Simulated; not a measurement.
All numbers below come from DFT PBE, scalar-relativistic, plane waves, PAW. All cells share a 420 eV cutoff and Γ-centred k meshes spaced at most about 0.3 Å⁻¹ (about 0.25 or finer for metals, 2π included). No spin polarisation.

These are static total energies at zero pressure.

Two forms of BiP were relaxed alike.

A.

```
Bi P
1.0
     2.79392   -5.66017    0.00000
     2.79392    5.66017    0.00000
     0.00000    0.00000    3.32467
Bi P
2 2
Direct
  0.86627 0.13373 0.75000
  0.13373 0.86627 0.25000
  0.56584 0.43416 0.25000
  0.43416 0.56584 0.75000
```

B.

```
Bi P
1.0
     4.90512    0.00000    0.00000
    -2.45256    4.24796    0.00000
     0.00000    0.00000    6.17341
Bi P
2 2
Direct
  0.33333 0.66667 0.40577
  0.66667 0.33333 0.90577
  0.33333 0.66667 0.96737
  0.66667 0.33333 0.46736
```

Task: Which form is favoured at zero pressure, and by what margin per atom?

Result: A is lower, by 106 meV/atom. A has space group Cmcm (No. 63), 26.3 Å³/atom and no gap on its mesh; B has the wurtzite type, space group P6_3mc (No. 186), 32.2 Å³/atom and a gap of 0.19 eV. Counting P atoms around Bi (those within 1.25 times the shortest such distance or 1.15 times the sum of covalent radii), A has Bi 2 and B has Bi 4. A holds P–P chains (shortest 2.23 Å); in B the shortest P–P distance is 4.19 Å. Even the lower one lies +0.08 eV/atom against the reference forms of the elements (uncorrected), so neither is stable at this level. In A, Bi has 2 P at 2.90 Å and 4 Bi at 3.32–3.45 Å; P is surrounded by 2 P at 2.23 Å and 2 Bi at 2.90 Å. In B, Bi is surrounded by 4 P at 2.71–2.86 Å; around P lie 4 Bi at 2.71–2.86 Å. Both come from invented guesses.

No dispersion correction is applied, so the spacing and binding between layers, chains or molecules are poorly described (Cmcm), and this can change margins and order among such cells. Spin–orbit coupling, which can matter for Bi, is left out. Kohn–Sham gaps at this level usually fall short of measured ones. The missing spin–orbit coupling can work the other way here. Cells relaxed within their symmetry can be saddle points.
